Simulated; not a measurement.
A crystal relaxed with r2SCAN in a PAW code has space group P6_3/mmc (No. 194) and a = 4.005 Å, c = 6.201 Å.

| atom | site | x | y | z |
| --- | --- | --- | --- | --- |
| Xx | 2a | 0.0000 | 0.0000 | 0.0000 |
| Cl | 2c | 0.3333 | 0.6667 | 0.2500 |

The r2SCAN gap is direct at Γ: 1.48 eV. With HSE06 the gap is 2.39 eV and direct, at Γ. Meshes: r2SCAN 12×12×4, HSE06 6×6×4. r2SCAN's ε∞ is 4.4 along x and y, 4.5 along z.

**Question.** Which element is Xx?
A. Li
B. Ag
C. Au
D. Cu

**Answer.** B. Xx is Ag: AgCl built on the NiAs prototype. Ag is surrounded by 6 Cl at 2.78 Å; Cl is surrounded by 6 Ag at 2.78 Å.

Note: simulated data, non-magnetic, for a generated structure that need not be the stable one.

The runs are scalar-relativistic, without spin-orbit coupling.

The meshes of the hybrids are coarse, so their gaps aren't converged to the digits shown.

Run times: 8 timed runs behind this (inputs of 4 atoms) took 6.8 s to 4.6 min of wall time each (median 38 s), on 2 threads (processor not recorded). For example: r2SCAN single point, 15 s; HSE06 single point, 4.6 min. This isn't a like-for-like benchmark. The program was a development build.
